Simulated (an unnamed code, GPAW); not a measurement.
NiSe₂: PBE in single-zeta orbitals, run from Python

These are simulated results from GPAW 26.7.0, not measurements. The cell was built from a prototype and was relaxed with r2SCAN in plane waves (unnamed code). It may be hypothetical. It is a single sheet, repeated along a and b, with vacuum along c. All runs are without spin polarisation, and a magnetic state may lie lower.

In-plane lattice: a = 3.538 Å, b = 3.538 Å, γ = 120.0°; thickness between the outer nuclei 2.52 Å. Around Ni lie 6 Se at 2.40 Å; around Se lie 3 Ni at 2.40 Å and 1 Se at 2.52 Å.

The basis is minimal: single zeta, one radial function for each shell that the log's basis lists. It describes the filled bands fairly and the empty ones poorly.

run.py reads:

```python
import json
from ase import Atoms
from gpaw import GPAW, PW, FermiDirac

atoms = Atoms(['Ni', 'Se', 'Se'],
              cell=[[3.53771594, 0.0, 0.0], [-1.76885797, 3.06375188, 0.0], [0.0, 0.0, 30.12193664]],
              scaled_positions=[[0.333333333, 0.666666667, 0.29878557], [0.666666667, 0.333333333, 0.340546022], [0.666666667, 0.333333333, 0.257025118]],
              pbc=True)
calc = GPAW(mode='lcao', basis='sz(dzp)', h=0.2, xc='PBE', kpts={'size': (6, 6, 1), 'gamma': True},
            occupations=FermiDirac(0.02), maxiter=100, legacy_gpaw=True, txt='gpaw.txt')
atoms.calc = calc
res = {'energy': atoms.get_potential_energy(force_consistent=True)}
res['electrons'] = calc.get_number_of_electrons()
res['k'] = calc.get_ibz_k_points().tolist()
res['levels'] = [calc.get_eigenvalues(kpt=i).tolist() for i in range(len(res['k']))]
points = [[0.0, 0.0, 0.0], [0.5, 0.0, 0.0], [0.333333, 0.333333, 0.0], [0.15, 0.0, 0.0]]
bands = calc.fixed_density(kpts=points, symmetry='off', txt='bands.txt')
res['points'] = [bands.get_eigenvalues(kpt=i).tolist() for i in range(len(points))]
json.dump(res, open('results.json', 'w'))
print('free energy (eV):', round(res['energy'], 5))
```

Command: `python run.py`.

The log gpaw.txt, trimmed of paths, versions and times, then the last line on the terminal. An iter line gives the energy in eV and the logarithms of the changes of orbitals (plane waves alone) and density (c: converged):

```
___ ___ ___ _ _ _
 |   |   |_  | | | |

 | | | | | . | | | |

 |__ |  _|___|_____|  26.7.0
 |___|_|

Input parameters:
  basis: sz(dzp)
  h: 0.2
  kpts: {gamma: True,
         size: (6, 6, 1)}
  maxiter: 100
  mode: lcao
  occupations: {fixmagmom: False,
                name: fermi-dirac,
                width: 0.02}
  xc: PBE

System changes: positions, numbers, cell, pbc, initial_charges, initial_magmoms

Initialize ...

species:
  Ni:
    name:    Nickel
    Z:       28.0
    valence: 16
    core:    12
    charge:  0.0  # [|e|]
    compensation charges:
      type: gauss
      rc: 0.36  # [Å]
      lmax: 2
    cutoffs:
      filter: 2.14  # [Å]
      core: 1.98  # [Å]
    projectors
    | kind |    occ | energy [eV] | rcut [Å] |

    |------|--------|-------------|----------|

    |   4s |  2.000 |      -5.642 |    1.164 |

    |   3p |  6.000 |     -71.394 |    1.207 |

    |   4p |  0.000 |      -1.226 |    1.207 |

    |   3d |  8.000 |      -8.875 |    1.138 |

    |    s |        |      21.570 |    1.164 |

    |    d |        |      18.337 |    1.138 |

    LCAO basis set for Ni:
      Name: sz(dzp)
      Number of radial functions: 4
      Number of spherical harmonics: 12
        l=0, rc=8.5156 Bohr: 4s-sz confined orbital
        l=1, rc=2.9375 Bohr: 3p-sz confined orbital
        l=1, rc=12.4062 Bohr: 4p-sz confined orbital
        l=2, rc=4.6875 Bohr: 3d-sz confined orbital
      Number of RI-basis functions 0

  Se:
    name:    Selenium
    Z:       34.0
    valence: 6
    core:    28
    charge:  0.0  # [|e|]
    compensation charges:
      type: gauss
      rc: 0.27  # [Å]
      lmax: 2
    cutoffs:
      filter: 1.77  # [Å]
      core: 2.67  # [Å]
    projectors
    | kind |    occ | energy [eV] | rcut [Å] |

    |------|--------|-------------|----------|

    |   4s |  2.000 |     -17.277 |    0.847 |

    |   4p |  4.000 |      -6.512 |    1.005 |

    |    s |        |       9.935 |    0.847 |

    |    p |        |      20.699 |    1.005 |

    |    d |        |       0.000 |    0.847 |

    LCAO basis set for Se:
      Name: sz(dzp)
      Number of radial functions: 2
      Number of spherical harmonics: 4
        l=0, rc=5.7344 Bohr: 4s-sz confined orbital
        l=1, rc=7.2656 Bohr: 4p-sz confined orbital
      Number of RI-basis functions 0

Reference energy: -173575.062708  # eV

Spin-paired calculation

Convergence criteria:
 Maximum [total energy] change in last 3 cyles: 0.0005 eV / valence electron
 Maximum integral of absolute [dens]ity change: 0.0001 electrons / valence electron
 Maximum integral of absolute [eigenst]ate change: 4e-08 eV^2 / valence electron
 Maximum number of scf [iter]ations: 100
 (Square brackets indicate name in SCF output, whereas a 'c' in
 the SCF output indicates the quantity has converged.)

Symmetries present (total): 2

  ( 1  0  0)  (-1  0  0)
  ( 0  1  0)  ( 1  1  0)
  ( 0  0  1)  ( 0  0  1)

36 k-points: 6 x 6 x 1 Monkhorst-Pack grid + [1/12,1/12,0.000000]
13 k-points in the irreducible part of the Brillouin zone
       k-points in crystal coordinates                weights
   0:     0.00000000    0.00000000    0.00000000          1/36
   1:     0.00000000    0.16666667    0.00000000          2/36
   2:     0.00000000    0.33333333    0.00000000          2/36
   3:     0.00000000    0.50000000    0.00000000          1/36
   4:     0.16666667    0.00000000    0.00000000          4/36
   5:     0.16666667    0.16666667    0.00000000          4/36
   6:     0.16666667    0.50000000    0.00000000          4/36
   7:     0.33333333   -0.16666667    0.00000000          2/36
   8:     0.33333333    0.00000000    0.00000000          4/36
   9:     0.33333333    0.33333333    0.00000000          2/36
          ...
  12:     0.50000000    0.50000000    0.00000000          2/36

Wave functions: LCAO
  Diagonalizer: Serial LAPACK
  Atomic Correction: dense with blas
  Data-type: complex

Occupation numbers: Fermi-Dirac:
  width: 0.0200  # eV

Eigensolver
   LCAO using direct dense diagonalizer

Densities:
  Coarse grid: 16*16*152 grid
  Fine grid: 32*32*304 grid
  Total Charge: 0.000000

Density mixing:
  Method: separate
  Backend: msr1
  Linear mixing parameter: 0.05
  old densities: 10
  Width of damping distribution: 1.1
  Damping of long wavelength oscillations: 20

Hamiltonian:
  XC and Coulomb potentials evaluated on a 32*32*304 grid
  Using the PBE Exchange-Correlation functional
  Interpolation: tri-quintic (5. degree polynomial)
  Poisson solver: FastPoissonSolver using
    Stencil: 8*3+1=25 point O(h^6) finite-difference Laplacian
    FFT axes: [np.int64(0), np.int64(1), np.int64(2)]
    FST axes: []

XC parameters: PBE with 2 nearest neighbor stencil

Total number of cores used: 1

Number of atoms: 3
Number of atomic orbitals: 20
Number of bands in calculation: 20
Number of valence electrons: 28
Bands to converge: occupied
Positions:
   0 Ni    -0.000000    2.042501    9.000000    ( 0.0000,  0.0000,  0.0000)
   1 Se     1.768858    1.021251   10.257906    ( 0.0000,  0.0000,  0.0000)
   2 Se     1.768858    1.021251    7.742094    ( 0.0000,  0.0000,  0.0000)

Unit cell:
           periodic     x           y           z      points  spacing
  1. axis:    yes    3.537716    0.000000    0.000000    16     0.1915
  2. axis:    yes   -1.768858    3.063752    0.000000    16     0.1915
  3. axis:    yes    0.000000    0.000000   30.121937   152     0.1982

  Lengths:   3.537716   3.537716  30.121937
  Angles:   90.000000  90.000000 120.000000

Effective grid spacing dv^(1/3) = 0.2032

iter:   1   -14.221250        c
iter:   2   -12.297369        c -1.24
iter:   3   -11.514856        c -1.34
iter:   4   -11.097470        c -1.24
iter:   5   -10.180050        c -1.47
iter:   6   -10.164077        c -2.19
iter:   7   -10.156211        c -2.34
iter:   8   -10.155650c       c -2.64
iter:   9   -10.156911c       c -2.73
iter:  10   -10.155670c       c -2.75
iter:  11   -10.154937c       c -3.04
iter:  12   -10.154947c       c -3.83
iter:  13   -10.154866c       c -3.78
iter:  14   -10.154883c       c -4.47c

Converged after 14 iterations.

Energy contributions relative to reference atoms: (reference = -173575.062708)

Kinetic:        +93.318009
Potential:      -80.388625
External:        +0.000000
XC:             -23.194046
Entropy (-ST):   -0.007914
Local:           +0.113736
SIC:             +0.000000
--------------------------
Free energy:    -10.158840
Extrapolated:   -10.154883

Showing only first 2 kpts
 Kpt  Band  Eigenvalues  Occupancy
  0    12     -1.78739    0.00000
  0    13     -1.78677    0.00000
  0    14     -1.73565    0.00000
  0    15     -1.73458    0.00000

  1    12     -2.58617    2.00000
  1    13     -2.30791    1.61438
  1    14     -2.28142    1.05360
  1    15     -1.63809    0.00000

Fermi level: -2.27927

No gap
No difference between direct/indirect transitions

free energy (eV): -10.15884
```

The gap in the log is over the mesh alone; results.json adds the listed points. PBE in single-zeta orbitals gives no gap (an overlap of 0.49 eV at the points read). On the same cell, plane-wave PBE (unnamed code, 12×12×1 k points and the special points) gives no gap (an overlap of 0.57 eV at the points read) and r2SCAN no gap (an overlap of 0.46 eV at the points read); on shared hosts these took about 22 and 57 core-seconds on the 3-atom cell.

The runs are scalar-relativistic, without spin-orbit coupling.
